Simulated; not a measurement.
Computed with DFT PBE, scalar-relativistic, plane waves, PAW. All cells share a 420 eV cutoff and Γ-centred k meshes spaced about 0.3 Å⁻¹ or finer (0.25 for metals, 2π included). No spin polarisation.

These are static total energies at zero pressure.

Two forms of MoW2C4 were relaxed alike.

1.

```xyz
7
Lattice="-2.1387 2.1387 4.2541 2.1387 -2.1387 4.2541 2.1387 2.1387 -4.2541" Properties=species:S:1:pos:R:3 pbc="T T T"
Mo    0.0000    0.0000    0.0000
W     2.1387    0.0000    2.1270
W     0.0000    2.1387    2.1270
C     0.0000    0.0000    6.2938
C     0.0000    0.0000    2.2144
C     2.1387    0.0000    0.0000
C     0.0000    2.1387    0.0000
```

2.

```xyz
7
Lattice="2.7841 0.0000 0.0000 -1.3920 2.4111 0.0000 0.0000 0.0000 10.7204" Properties=species:S:1:pos:R:3 pbc="T T T"
Mo    0.0000    0.0000    0.0000
W     0.0000    0.0000    2.8562
W     0.0000    0.0000    7.8642
C     0.0000    1.6074    5.3602
C     1.3920    0.8037    5.3602
C     0.0000    1.6074    1.4605
C     0.0000    1.6074    9.2599
```

Task: Which form is favoured at zero pressure, and by what margin per atom?

Result: Cell 1 is lower, by 161 meV/atom. Cell 1 has space group I4/mmm (No. 139), 11.1 Å³/atom and no gap on its mesh; cell 2 has space group P-6m2 (No. 187), 10.3 Å³/atom and no gap. Counting C atoms around Mo and W (those within 1.25 times the shortest such distance or 1.15 times the sum of covalent radii), cell 1 has Mo 6, W 6 and cell 2 has Mo 6, W 3. Cell 2 holds C–C nets (shortest 1.61 Å); in cell 1 the shortest C–C distance is 2.96 Å. The lower one is the more open, so pressure narrows the difference. Even the lower one lies +0.47 eV/atom against the reference forms of the elements (uncorrected), so neither is stable at this level. In cell 1, around Mo lie 6 C at 2.14–2.21 Å and 8 W at 3.02 Å; around W lie 6 C at 2.13–2.14 Å, 4 Mo at 3.02 Å and 4 W at 3.02 Å; C on a site of symmetry 4mm is surrounded by 4 W at 2.14 Å and 1 Mo at 2.21 Å; 1 more site not described. In cell 2, Mo is surrounded by 6 C at 2.17 Å, 6 Mo at 2.78 Å and 2 W at 2.86 Å; W has 3 C at 2.13 Å, 6 W at 2.78 Å and 1 Mo at 2.86 Å; around C on a site of symmetry -6m2 lie 3 C at 1.61 Å; 2 more sites not described. Both come from trial cells of a structure search.

Spin–orbit coupling, which can matter for W, is left out. Trial moments fell under 0.15 μB along the way in I4/mmm and P-6m2; another start might hold them. Cell 1 has imaginary phonons (to 68i cm⁻¹ on its k mesh, which matters in a metal), so it may be a saddle point. A kick in its own cell came back all the same. Other cells relaxed within their symmetry can be saddle points.

Wall times, where recorded: PBE single point (2 runs, 7 atoms), 14 to 18 s each on one thread; PBE cell relaxation (2 runs, 7 atoms), 54 to 84 s each on one thread; PBE phonon run, 16 min on 3 threads. They ran on Intel Xeon at 2.7 GHz. Launch command of the longest: `dft run input.yaml --threads 3 --pin off --max-ram 7680MiB --backend cpu --events-out ev --progress --plain --runs-dir out`. The times give a sense of scale, and aren't a controlled comparison. The hosts were shared, and the program was a development build.
